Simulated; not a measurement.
## Charge transition levels of Ga started on a Si site in α-quartz SiO2

Supercell of 72 atoms (a = 9.902 Å, b = 9.902 Å, c = 10.886 Å, α = 90.00°, β = 90.00°, γ = 120.00°), the single k point (¼, ¼, ¼) without its symmetry partners, the program with PAW and plane waves, without spin–orbit coupling. Each charge state was relaxed with PBEsol; other functionals are single points on PBEsol atoms; where several starts ran, each row takes the lowest. The valence top and gap of the host come from its small cell on a dense mesh, with the band extrema sought between the mesh points, lined up by the mean potential. Energies hold the monopole and alignment terms (assumed dielectric constant 4.5) and put the Fermi level at the host's valence top.

PBEsol (host gap 5.72 eV):

```tsv
charge	energy less that of q = 0 (eV)	moment (μB)	nearest atoms to the placed atom or the middle of the vacant sites (Å)
0*	0.000	1.0	O 1.81, O 1.81, O 1.82, O 1.82
−1	0.732	0 (no spin)	O 1.81, O 1.81, O 1.82, O 1.82
```

Q: Where do the PBEsol transition levels lie? A level (q/q′) is [E(q′) − E(q)]/(q − q′).

A: Among the charges computed, from the valence top: (0/−1) at 0.73 eV (with a starred state).

Q: With a host gap of 7.67 eV, estimate where HSE06 puts the levels of the charges 0, −1.

A: Among the charges computed, from the valence top: (0/−1) at 1.13 eV.

HSE06 (host gap 7.67 eV):

```
charge  energy less that of q = 0 (eV)  moment (μB)  nearest atoms to the placed atom or the middle of the vacant sites (Å)
     0                           0.000          1.0                                          O 1.81, O 1.81, O 1.82, O 1.82
    −1                           1.130  0 (no spin)                                          O 1.81, O 1.81, O 1.82, O 1.82
```

Q: By HSE06 the formation energies against the elements at the valence top are 6.76 eV (q = 0), 7.89 eV (q = −1). Which of these states is stable with the Fermi level 5.75 eV above the valence top?

A: E(q) + q·E_F gives 6.76 eV (q = 0), 2.14 eV (q = −1), so q = −1 (charges beyond the list could lie lower).

* the charge sits partly or wholly in a band of the host, so this cell can't place a level with this state, and a match or miss with it says little.

Semilocal functionals tend to spread a hole or an electron that a hybrid traps, and a hybrid on PBEsol atoms lacks the distortion that traps it.

By PBEsol the host's top filled band at this k point lies 0.05 eV below the valence top and its lowest empty band 0.81 eV above the conduction edge. A charge in those bands shifts the levels by as much, and the point-charge term doesn't apply to it.

Gallium on a silicon site acts as an acceptor: trivalent Ga brings one electron fewer than the Si it replaces, so the neutral state has a hole, which should lie in non-bonding O 2p orbitals rather than on the metal. Filling it leaves the listed Ga–O distances unchanged, which suggests a hole spread over many oxygens. This disagrees with the well-known behaviour of trivalent acceptors in quartz, where the neutral centre holds its hole on one neighbouring oxygen and the bond to that oxygen lengthens. The likely cause is the semilocal relaxation, which favours the symmetric, delocalised solution.

Trapping would lower the neutral state and leave the negative one nearly untouched, so the true acceptor level probably lies deeper than the HSE06 value of 1.13 eV. The preference for the negative state with the Fermi level at 5.75 eV is much less sensitive to this, as the two charges are then far apart in energy. Compensation by a nearby proton or alkali ion, common in real quartz, remains untested.

Wall times, where recorded: PBEsol single point (5 runs, 2 to 72 atoms), 2.1 to 27 s each on 2 to 8 threads, plus one NVIDIA GB300 GPU for 2 of the runs; PBEsol relaxation (2 runs, 72 atoms), 8 s to 2.3 min each on 7 to 8 threads, plus one NVIDIA GB300 GPU for one of the runs; HSE06 single point (7 runs, 2 to 72 atoms), 3.9 s to 23 min each on 2 to 8 threads, plus one NVIDIA GB300 GPU for 2 of the runs. They ran on 2 to 8 threads of Arm Neoverse V2 (where recorded), plus one NVIDIA GB300 GPU for 5 of the runs. This isn't a like-for-like benchmark. Some machines were shared, so the times are rough. The program was a development build.
